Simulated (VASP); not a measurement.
# SnO2 (Cassiterite): zone-centre modes, functional by functional, part 2 of 4

How much do the zone-centre frequencies of SnO2 (Cassiterite) depend on the functional? The starting structure is a measured crystal structure from the Crystallography Open Database.

VASP 6.6.1.

**2. Modes with LDA (continued)**

Level of this step: LDA; plane waves and PAW (Sn_d, O) (VASP).

Parts of OUTCAR (step 2):

```text
ion  position               nearest neighbor table
   1  0.500  0.500  0.500-   3 2.05   5 2.05   4 2.06   6 2.06   4 2.06   6 2.06   2 3.71   2 3.71
                             2 3.71   2 3.71   2 3.71   2 3.71   2 3.71   2 3.71
   2  0.000  0.000  0.000-   4 2.05   6 2.05   5 2.06   3 2.06   3 2.06   5 2.06   1 3.71   1 3.71
                             1 3.71   1 3.71   1 3.71   1 3.71   1 3.71   1 3.71
   3  0.806  0.194  0.500-   1 2.05   2 2.06   2 2.06
   4  0.694  0.694  0.000-   2 2.05   1 2.06   1 2.06
   5  0.194  0.806  0.500-   1 2.05   2 2.06   2 2.06
   6  0.306  0.306  0.000-   2 2.05   1 2.06   1 2.06

  LATTYP: Found a simple tetragonal cell.
 ALAT       =     4.7290715677
 C/A-ratio  =     0.6759698972

 Subroutine GETGRP returns: Found 16 space group operations
 (whereof  8 operations were pure point group operations)

The static configuration has the point symmetry D_2h.
 The point group associated with its full space group is D_4h.

 Found     40 irreducible k-points:

   k-points           NKPTS =     40   k-points in BZ     NKDIM =     40   number of bands    NBANDS=     32

   dimension x,y,z NGX =    36 NGY =   36 NGZ =   24
   dimension x,y,z NGXF=    72 NGYF=   72 NGZF=   48

   ENCUT  =  520.0 eV  38.22 Ry    6.18 a.u.   8.79  8.79  5.94*2*pi/ulx,y,z

   NELECT =      52.0000    total number of electrons

 k-points in reciprocal lattice and weights: Automatic mesh
   0.00000000  0.00000000  0.00000000       0.005
   0.16666667  0.00000000  0.00000000       0.019
   0.33333333  0.00000000  0.00000000       0.019
   0.50000000  0.00000000  0.00000000       0.009
   0.16666667  0.16666667  0.00000000       0.019
   0.33333333  0.16666667  0.00000000       0.037
   0.50000000  0.16666667  0.00000000       0.019
   0.33333333  0.33333333  0.00000000       0.019
   0.50000000  0.33333333  0.00000000       0.019
[...]
0.50000000  0.33333333  0.50000000       0.019
   0.50000000  0.50000000  0.50000000       0.005

 average (electrostatic) potential at core
       1 -99.1943       2 -99.1940       3 -68.9845       4 -68.9846       5 -68.9847
       6 -68.9846

 E-fermi :   6.0849

 k-point     1 :       0.0000    0.0000    0.0000
  band No.  band energies     occupation
    ...
     22       4.5949      2.00000
     23       4.5951      2.00000
     24       5.0731      2.00000
     25       5.0734      2.00000
     26       5.8774      2.00000
     27       7.0145      0.00000
     28      11.7900      0.00000
     29      11.9228      0.00000
     30      11.9228      0.00000
     31      15.9663      0.00000
    ...

 k-point     2 :       0.1667    0.0000    0.0000
  band No.  band energies     occupation
    ...
     22       4.5170      2.00000
     23       4.6022      2.00000
     24       4.6186      2.00000
     25       5.0933      2.00000
     26       5.7324      2.00000
     27       7.7155      0.00000
     28      11.5735      0.00000
     29      12.0415      0.00000
     30      12.1749      0.00000
     31      16.2501      0.00000
    ...

 k-point     3 :       0.3333    0.0000    0.0000
  band No.  band energies     occupation
    ...
     22       4.2025      2.00000
     23       4.6193      2.00000
     24       4.6414      2.00000
     25       5.1451      2.00000
     26       5.4230      2.00000
     27       8.9651      0.00000
     28      11.0828      0.00000
     29      12.3860      0.00000
     30      12.5435      0.00000
     31      16.6122      0.00000
    ...

  Total       -0.0022047     -0.0022047      0.0157909     -0.0024205      0.0835707     -0.0835707
  in kB       -0.0494096     -0.0494096      0.3538848     -0.0542452      1.8728789     -1.8728783
  external PRESSURE =       0.0850219 kB  Pullay stress =       0.0000000 kB

  energy-cutoff  :      520.00
  volume of cell :       71.49
      direct lattice vectors                 reciprocal lattice vectors
     4.729071568  0.000000000  0.000000000     0.211457997  0.000000000  0.000000000
     0.000000000  4.729071568  0.000000000     0.000000000  0.211457997  0.000000000
     0.000000000  0.000000000  3.196710022     0.000000000  0.000000000  0.312821618

 POSITION                                       TOTAL-FORCE (eV/Angst)
 -----------------------------------------------------------------------------------
      2.36454      2.36454      1.59836         0.000476     -0.000476     -0.004702
      0.00000      0.00000      0.00000         0.003761     -0.003761     -0.143768
      3.81184      0.91724      1.58336        -0.002833      0.002833      0.197040
      3.28177      3.28177      0.00000        -0.001372     -0.001339     -0.026601
      0.91724      3.81184      1.59836        -0.001371      0.001371      0.004632
      1.44730      1.44730      0.00000         0.001339      0.001372     -0.026601
 -----------------------------------------------------------------------------------
    total drift:                               -0.000022      0.000023     -0.000278

  FREE ENERGIE OF THE ION-ELECTRON SYSTEM (eV)
  ---------------------------------------------------
  free  energy   TOTEN  =       -42.2797987521 eV

  energy  without entropy=      -42.2797987521  energy(sigma->0) =      -42.27979875

 Eigenvectors and eigenvalues of the dynamical matrix
 ----------------------------------------------------

   1 f  =   22.620754 THz   142.130388 2PiTHz  754.547129 cm-1    93.551879 meV
             X         Y         Z           dx          dy          dz
      2.364536  2.364536  1.598355     0.000000    0.000000   -0.000000
      0.000000  0.000000  0.000000     0.000000    0.000000   -0.000000
      3.811835  0.917236  1.598355    -0.353553    0.353553   -0.000000
      3.281772  3.281772  0.000000    -0.353553   -0.353553    0.000000
      0.917236  3.811835  1.598355     0.353553   -0.353553    0.000000
      1.447299  1.447299  0.000000     0.353553    0.353553   -0.000000

   2 f  =   18.826307 THz   118.289176 2PiTHz  627.978008 cm-1    77.859315 meV
             X         Y         Z           dx          dy          dz
      2.364536  2.364536  1.598355     0.000000    0.000000   -0.000000
      0.000000  0.000000  0.000000     0.000000    0.000000   -0.000000
      3.811835  0.917236  1.598355    -0.353553    0.353553    0.000000
      3.281772  3.281772  0.000000     0.353553    0.353553    0.000000
      0.917236  3.811835  1.598355     0.353553   -0.353553    0.000000
      1.447299  1.447299  0.000000    -0.353553   -0.353553   -0.000000

   3 f  =   17.983823 THz   112.995694 2PiTHz  599.875771 cm-1    74.375083 meV
             X         Y         Z           dx          dy          dz
      2.364536  2.364536  1.598355    -0.053469    0.164410   -0.000000
      0.000000  0.000000  0.000000    -0.109619    0.190232   -0.000000
      3.811835  0.917236  1.598355     0.474278   -0.408494   -0.000000
      3.281772  3.281772  0.000000    -0.252208   -0.074408    0.000000
      0.917236  3.811835  1.598355     0.474278   -0.408494    0.000000
      1.447299  1.447299  0.000000    -0.252208   -0.074408   -0.000000

   4 f  =   17.983823 THz   112.995694 2PiTHz  599.875771 cm-1    74.375083 meV
             X         Y         Z           dx          dy          dz
      2.364536  2.364536  1.598355    -0.190232   -0.109619   -0.000000
      0.000000  0.000000  0.000000    -0.164410   -0.053469    0.000000
      3.811835  0.917236  1.598355     0.074408   -0.252208   -0.000000
      3.281772  3.281772  0.000000     0.408494    0.474278    0.000000
      0.917236  3.811835  1.598355     0.074408   -0.252208    0.000000
      1.447299  1.447299  0.000000     0.408494    0.474278    0.000000

   5 f  =   16.795390 THz   105.528550 2PiTHz  560.233920 cm-1    69.460122 meV
             X         Y         Z           dx          dy          dz
      2.364536  2.364536  1.598355     0.000000    0.000000   -0.206947
      0.000000  0.000000  0.000000     0.000000    0.000000    0.206947
      3.811835  0.917236  1.598355    -0.000000    0.000000   -0.478107
      3.281772  3.281772  0.000000    -0.000000   -0.000000    0.478107
      0.917236  3.811835  1.598355     0.000000    0.000000   -0.478107
      1.447299  1.447299  0.000000    -0.000000   -0.000000    0.478107

   6 f  =   13.997174 THz    87.946838 2PiTHz  466.895469 cm-1    57.887634 meV
             X         Y         Z           dx          dy          dz
      2.364536  2.364536  1.598355     0.000000    0.000000   -0.000000
      0.000000  0.000000  0.000000     0.000000   -0.000000   -0.000000
      3.811835  0.917236  1.598355     0.000000    0.000000    0.706565
      3.281772  3.281772  0.000000    -0.000000   -0.000000   -0.027664
      0.917236  3.811835  1.598355     0.000000   -0.000000   -0.706565
      1.447299  1.447299  0.000000     0.000000    0.000000    0.027664

   7 f  =   13.997174 THz    87.946838 2PiTHz  466.895469 cm-1    57.887634 meV
             X         Y         Z           dx          dy          dz
      2.364536  2.364536  1.598355     0.000000   -0.000000   -0.000000
      0.000000  0.000000  0.000000     0.000000   -0.000000   -0.000000
      3.811835  0.917236  1.598355     0.000000    0.000000    0.027664
      3.281772  3.281772  0.000000     0.000000   -0.000000    0.706565
      0.917236  3.811835  1.598355    -0.000000   -0.000000   -0.027664
      1.447299  1.447299  0.000000    -0.000000    0.000000   -0.706565

   8 f  =   13.857885 THz    87.071661 2PiTHz  462.249296 cm-1    57.311583 meV
             X         Y         Z           dx          dy          dz
      2.364536  2.364536  1.598355     0.000000   -0.000000   -0.326145
      0.000000  0.000000  0.000000     0.000000   -0.000000   -0.326145
      3.811835  0.917236  1.598355     0.000000    0.000000    0.443638
      3.281772  3.281772  0.000000     0.000000   -0.000000    0.443638
      0.917236  3.811835  1.598355    -0.000000   -0.000000    0.443638
      1.447299  1.447299  0.000000    -0.000000    0.000000    0.443638

   9 f  =   10.407757 THz    65.393865 2PiTHz  347.165398 cm-1    43.043004 meV
             X         Y         Z           dx          dy          dz
      2.364536  2.364536  1.598355    -0.000000    0.000000    0.000000
      0.000000  0.000000  0.000000    -0.000000    0.000000    0.000000
      3.811835  0.917236  1.598355     0.353553    0.353553   -0.000000
      3.281772  3.281772  0.000000     0.353553   -0.353553   -0.000000
      0.917236  3.811835  1.598355    -0.353553   -0.353553   -0.000000
      1.447299  1.447299  0.000000    -0.353553    0.353553   -0.000000

  10 f  =    8.428354 THz    52.956913 2PiTHz  281.139641 cm-1    34.856857 meV
             X         Y         Z           dx          dy          dz
      2.364536  2.364536  1.598355     0.490832   -0.578610    0.000000
      0.000000  0.000000  0.000000    -0.354328    0.468425   -0.000000
      3.811835  0.917236  1.598355    -0.045925    0.016805   -0.000000
      3.281772  3.281772  0.000000    -0.139816    0.133123    0.000000
      0.917236  3.811835  1.598355    -0.045925    0.016805    0.000000
      1.447299  1.447299  0.000000    -0.139816    0.133123    0.000000

  11 f  =    8.428354 THz    52.956913 2PiTHz  281.139641 cm-1    34.856857 meV
             X         Y         Z           dx          dy          dz
      2.364536  2.364536  1.598355    -0.468425   -0.354328    0.000000
      0.000000  0.000000  0.000000     0.578610    0.490832   -0.000000
      3.811835  0.917236  1.598355    -0.133123   -0.139816    0.000000
      3.281772  3.281772  0.000000    -0.016805   -0.045925   -0.000000
      0.917236  3.811835  1.598355    -0.133123   -0.139816   -0.000000
      1.447299  1.447299  0.000000    -0.016805   -0.045925   -0.000000

  12 f  =    6.688844 THz    42.027249 2PiTHz  223.115834 cm-1    27.662825 meV
             X         Y         Z           dx          dy          dz
      2.364536  2.364536  1.598355    -0.316452   -0.324545    0.000000
      0.000000  0.000000  0.000000     0.039801   -0.082292   -0.000000
      3.811835  0.917236  1.598355     0.428637    0.440236   -0.000000
      3.281772  3.281772  0.000000    -0.052302    0.113195    0.000000
      0.917236  3.811835  1.598355     0.428637    0.440236    0.000000
      1.447299  1.447299  0.000000    -0.052302    0.113195    0.000000

  13 f  =    6.688844 THz    42.027249 2PiTHz  223.115834 cm-1    27.662825 meV
             X         Y         Z           dx          dy          dz
      2.364536  2.364536  1.598355     0.082292    0.039801    0.000000
      0.000000  0.000000  0.000000     0.324545   -0.316452   -0.000000
      3.811835  0.917236  1.598355    -0.113195   -0.052302   -0.000000
      3.281772  3.281772  0.000000    -0.440236    0.428637    0.000000
      0.917236  3.811835  1.598355    -0.113195   -0.052302    0.000000
      1.447299  1.447299  0.000000    -0.440236    0.428637   -0.000000
    [... 42 further lines ...]
      3.281772  3.281772  0.000000    -0.000000    0.000000    0.230620
      0.917236  3.811835  1.598355    -0.000000    0.000000    0.230620
      1.447299  1.447299  0.000000    -0.000000    0.000000    0.230620

 ELASTIC MODULI CONTR FROM IONIC RELAXATION (kBar)
 Direction    XX          YY          ZZ          XY          YZ          ZX
 --------------------------------------------------------------------------------
 XX         -70.0474     55.6522    -38.6618     -0.0000      0.0000     -0.0000
 YY          55.6522    -70.0474    -38.6618      0.0000     -0.0000      0.0000
 ZZ         -38.6618    -38.6618   -207.6708      0.0000     -0.0000     -0.0000
 XY          -0.0000      0.0000      0.0000    -32.1986      0.0000     -0.0000
 YZ           0.0000     -0.0000     -0.0000      0.0000   -216.7170     -0.0000
 ZX          -0.0000      0.0000     -0.0000     -0.0000     -0.0000   -216.7171
 --------------------------------------------------------------------------------

 total charge
# of ion       s       p       d       tot
------------------------------------------
    1        0.894   1.124  10.389  12.407
    2        0.894   1.124  10.389  12.407
    3        1.549   3.493   0.000   5.042
    4        1.549   3.493   0.000   5.042
    5        1.549   3.493   0.000   5.042
    6        1.549   3.493   0.000   5.042
--------------------------------------------------
tot          7.984  16.222  20.777  44.983

[... 3 further parts left out ...]
```

The last energy, forces, stress and levels in OUTCAR belong to the last displaced cell, not to the cell of POSCAR.

LDA: the zone-centre modes are at the top B2g 754.5, A1g 628.0, Eu (3) 599.9, B1u (2) 560.2 cm⁻¹, at the bottom Eu (2) 281.1, Eu (1) 223.1, B1u (1) 146.8, B1g 101.2 cm⁻¹, with 3 more of the listed ones between.

**3. Modes with LDA at the measured cell**

The atoms were first relaxed in the fixed cell, in a run that isn't shown.

File INCAR:

```
SYSTEM = SnO2
PREC = Accurate
ENCUT = 520
EDIFF = 1E-08
NELM = 100
ISMEAR = 0
SIGMA = 0.03
LREAL = .FALSE.
ALGO = Normal
GGA = CA
NBANDS = 32
LORBIT = 11
LWAVE = .FALSE.
LCHARG = .FALSE.
KPAR = 8
IBRION = 6
NFREE = 2
POTIM = 0.015
NSW = 1
ISIF = 2
```

File POSCAR:

```
SnO2
1.0
    4.7380000000      0.0000000000      0.0000000000
    0.0000000000      4.7380000000      0.0000000000
    0.0000000000      0.0000000000      3.1865000000
Sn O
2 4
Direct
    0.5000000000      0.5000000000      0.5000000000
    0.0000000000      0.0000000000      0.0000000000
    0.8059365171      0.1940634829      0.5000000000
    0.6940634829      0.6940634829      0.0000000000
    0.1940634829      0.8059365171      0.5000000000
    0.3059365171      0.3059365171      0.0000000000
```

File KPOINTS:

```
Automatic mesh
0
Gamma
6 6 6
0 0 0
```

The projector-augmented-wave data sets are Sn_d and O (LDA family, release 64).

On the command line:

```bash
$ mpirun -np 8 vasp_std
```

Output:

```text
[banner, memory and clock lines left out]
running    8 mpi-ranks, on    1 nodes
[...]
[... a notice as in an earlier step ...]

 LDA part: xc-table for (Slater(with rela. corr.)+CA(PZ))
 , standard interpolation
 POSCAR, INCAR and KPOINTS ok, starting setup
[...]
entering main loop
       N       E                     dE             d eps       ncg     rms          rms(c)
DAV:   1     0.625133706217E+03    0.62513E+03   -0.26285E+04  2824   0.255E+03
DAV:   2     0.464714931452E+02   -0.57866E+03   -0.55486E+03  2856   0.671E+02
DAV:   3    -0.440623385592E+02   -0.90534E+02   -0.89476E+02  2984   0.220E+02
DAV:   4    -0.483031143497E+02   -0.42408E+01   -0.42266E+01  3072   0.528E+01
[...]
DAV:  13    -0.422804104793E+02    0.39124E-05   -0.14460E-05  4176   0.486E-02    0.175E-03
DAV:  14    -0.422804105882E+02   -0.10893E-06   -0.14503E-06  3072   0.921E-03    0.811E-04
DAV:  15    -0.422804105936E+02   -0.53706E-08   -0.74226E-08  3456   0.215E-03
   1 F= -.42280411E+02 E0= -.42280411E+02  d E =-.123551E-27
[... from here on, the cycles between the ionic steps are left out ...]
   2 F= -.42277677E+02 E0= -.42277677E+02  d E =-.120646E-22
   3 F= -.42277677E+02 E0= -.42277677E+02  d E =-.120605E-22
   4 F= -.42278128E+02 E0= -.42278128E+02  d E =-.225248E-23
   5 F= -.42278128E+02 E0= -.42278128E+02  d E =-.225994E-23
   6 F= -.42278893E+02 E0= -.42278893E+02  d E =-.363161E-27
   7 F= -.42278880E+02 E0= -.42278880E+02  d E =-.335638E-21
   8 F= -.42278929E+02 E0= -.42278929E+02  d E =-.580452E-23
   9 F= -.42278929E+02 E0= -.42278929E+02  d E =-.579382E-23
 Finite differences progress:
  Degree of freedom:   4/  4
  Displacement:        2/  2
  Total:               8/  8
```

Wall time 88 s (8 MPI ranks of Intel Xeon Platinum 8259CL at 2.50GHz (Skylake/Cascade Lake), shared host); peak memory 2.9 GiB.

From OUTCAR (step 3):

```text
  Total       -0.1406434     -0.1406434      0.3725854     -0.0024703      0.0852304     -0.0852304
  in kB       -3.1501103     -3.1501103      8.3451158     -0.0553285      1.9089796     -1.9089795
  external PRESSURE =       0.6816317 kB  Pullay stress =       0.0000000 kB

 POSITION                                       TOTAL-FORCE (eV/Angst)
 -----------------------------------------------------------------------------------
      2.36900      2.36900      1.59325         0.000467     -0.000467     -0.004815
      0.00000      0.00000      0.00000         0.003793     -0.003793     -0.145201
      3.81853      0.91947      1.57825        -0.004021      0.004021      0.197717
      3.28847      3.28847      0.00000        -0.000207     -0.000174     -0.026200
      0.91947      3.81853      1.59325        -0.000207      0.000207      0.004699
      1.44953      1.44953      0.00000         0.000174      0.000207     -0.026200
 -----------------------------------------------------------------------------------
    total drift:                               -0.000021      0.000022     -0.000271

  FREE ENERGIE OF THE ION-ELECTRON SYSTEM (eV)
  ---------------------------------------------------
  free  energy   TOTEN  =       -42.2789288944 eV

  energy  without entropy=      -42.2789288944  energy(sigma->0) =      -42.27892889

[... 1 part as in an earlier step ...]

[... 2 further parts left out ...]
[key lines of the parts left out:]
E-fermi :   6.0690
```

The last energy, forces and stress in OUTCAR belong to the last displaced cell, not to that of POSCAR.

With LDA at the measured cell the modes are at the top B2g 753.3, A1g 626.0 cm⁻¹, at the bottom B1u (1) 146.6, B1g 101.3 cm⁻¹, with 7 more of the listed ones between; the largest shift is +2.4 cm⁻¹, in A2u, from LDA.

(Continued in part 3 of 4.)

[Lines on the potential files, build, host, timing and source positions are cut from VASP's logs without a mark.]

[Logs are printed without paths, hosts, clocks, repeated set-up lines and the standing remarks that a program may print on its own settings, such as how far it seeks lower states.]

[Hosts, paths, dates, database ids (printed as entryN), source tags and the programs' standing remarks are cut or masked in the printed files.]
